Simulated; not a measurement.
## A series in volume scale on Ge

Periodic Kohn-Sham DFT of a crystal at fixed atoms, scaled to volume_scale times the given cell; pressure positive in compression, energy less spherical unpolarised free atoms, largest_vzz the field gradient of largest size among the nuclei. The results are calculated, by an electronic-structure code.

The cell before it is scaled or strained (space group P6_3/mmc, No. 194):
```
CELL_PARAMETERS angstrom
2.97600 0.00000 0.00000
-1.48800 2.57730 0.00000
0.00000 0.00000 5.05350
ATOMIC_POSITIONS crystal
Ge 0.33333 0.66667 0.25000
Ge 0.66667 0.33333 0.75000
```

Settings of every row: method frozen-core PAW; functional PBE; relativity scalar; k mesh 15x15x8; filling fermi-dirac; smearing width 0.05 eV; wave cutoff 420 eV; paw set soft_2.

Atom start moment: 0 on all atoms.

Limits: no gap: field gradients move with the k mesh; the cell comes from a prototype or a list of computed structures and needn't be the stable phase.

```
row  volume scale  V (Å³/atom)  pressure (GPa)  largest V_zz (1e21 V/m^2)
  1        0.9405       18.227            4.54                     -0.445
  2          0.97       18.799           2.105                     -0.423
  3             1        19.38               ?                          ?
  4          1.03       19.962          -1.818                     -0.417
  5          1.06       20.543          -3.365                     -0.407
```

Question: what pressure should row 3 give?

Worked fit of pressure. Take u = (V_r/V)^(2/3) − 1 with V_r = 19.38 Å³ an atom, which is twice the finite (Eulerian) strain; such expansions in the strain, on which the Birch-Murnaghan equation of state is built, carry the rest volume and the bulk modulus. The shown rows have u = 0.04174, 0.0205, -0.01953, -0.03811. Least squares give pressure = −0.0095 + 97.985 × u + 262.53 × u² GPa; a straight line predicts inner rows, each left out in turn, worse (root mean square 0.24 against 0.012 GPa). The rows lie off it by 0.002, -0.005, 0.005, -0.003 (root mean square 0.004 GPa). The pressure vanishes at u = 0.0001, or V = 19.38 Å³ an atom, and there the bulk modulus at fixed shape and fractions is B = −V dP/dV = (2/3)(1 + u) dP/du = 65.4 GPa. Letting shape and atoms relax would as a rule lower it, by much in layered, chain or molecular crystals. The withheld row has u = 0, so the fit gives −0.0095 + 97.985 × (0) + 262.53 × (0)² = -0.009 GPa.

The calculation gave -0.008 GPa. The fit lies 0.001 GPa (12 % of the value, 0.013 % of the column's range) below it, one unit of the last digit.

The other values of row 3: largest V_zz -0.449 1e21 V/m^2.

Cost: 5 timed runs behind this (inputs of 2 atoms) took 7.4 to 23 s of wall time each (median 9.7 s), on one thread of Arm Neoverse N1. Launch command: `dft run input.yaml --threads 1 --pin off --max-ram 2048MiB --backend cpu --events-out ev --progress --plain --runs-dir out`. The hosts were shared, so the times are rough. The program was a development build.
